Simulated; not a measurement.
## CaF₂: frozen-core PAW against all-electron methods

```
Ca F
1.0
     3.60884    0.00000    0.00000
    -1.80442    3.12534    0.00000
     0.00000    0.00000    5.09027
Ca F
1 2
Direct
  0.00000 0.00000 0.00000
  0.33333 0.66667 0.18816
  0.66667 0.33333 0.81184
```

Atoms are numbered in the order listed.

The structure comes from a relaxation in the same program, started in the CdI2 type, and has space group P-3m1. Whether it is a known phase or the ground state wasn't checked.

Levels of theory: DFT, PBE, PAW with the program's default frozen-core files, scalar-relativistic; DFT, PBE, all-electron PAW with datasets made for the crystal, scalar-relativistic; DFT, PBE, all-electron LAPW, scalar-relativistic.

For PAW: a Γ-centred 13×13×7 k mesh, Fermi–Dirac smearing of 0.05 eV, cutoff 420 eV, no spin polarisation. The crystal-made all-electron datasets (AE datasets) take a cutoff of 300 eV at this cell. LAPW targets a basis error of 1 meV/atom. The runs share mesh, smearing and spin set-up. Plane-wave (PAW) pressures include the program's estimate of the Pulay term.

Stress and pressure are positive in compression.

Levels count from the top of the valence band.

```json
{"quantity": "pressure (GPa)", "PAW": "0.01", "AE datasets": "0.01", "LAPW": "0.00"}
{"quantity": "band gap (eV)", "PAW": "6.575", "AE datasets": "6.569", "LAPW": "6.570"}
{"quantity": "highest filled level at M (eV)", "PAW": "-0.266", "AE datasets": "-0.266", "LAPW": "-0.266"}
{"quantity": "lowest empty level at M (eV)", "PAW": "8.465", "AE datasets": "8.465", "LAPW": "8.465"}
{"quantity": "highest filled level at A (eV)", "PAW": "-0.224", "AE datasets": "-0.224", "LAPW": "-0.224"}
{"quantity": "lowest empty level at A (eV)", "PAW": "8.358", "AE datasets": "8.353", "LAPW": "8.353"}
{"quantity": "highest filled level at L (eV)", "PAW": "-0.095", "AE datasets": "-0.095", "LAPW": "-0.095"}
{"quantity": "lowest empty level at L (eV)", "PAW": "8.602", "AE datasets": "8.601", "LAPW": "8.601"}
{"quantity": "field gradient Vzz at Ca1 (10²¹ V/m²)", "PAW": "4.60", "AE datasets": "4.58", "LAPW": "–"}
{"quantity": "field gradient Vzz at F2 (10²¹ V/m²)", "PAW": "-1.53", "AE datasets": "-1.51", "LAPW": "–"}
```

PAW's pressure differs from the LAPW value by about 0.01 GPa or less. Datasets made for the crystal and LAPW share parts of one code, so their agreement isn't an independent check.

Cost: 3 timed runs behind this (inputs of 3 atoms) took 20 to 34 s of wall time each, on one thread (processor not recorded). The program was a development build.
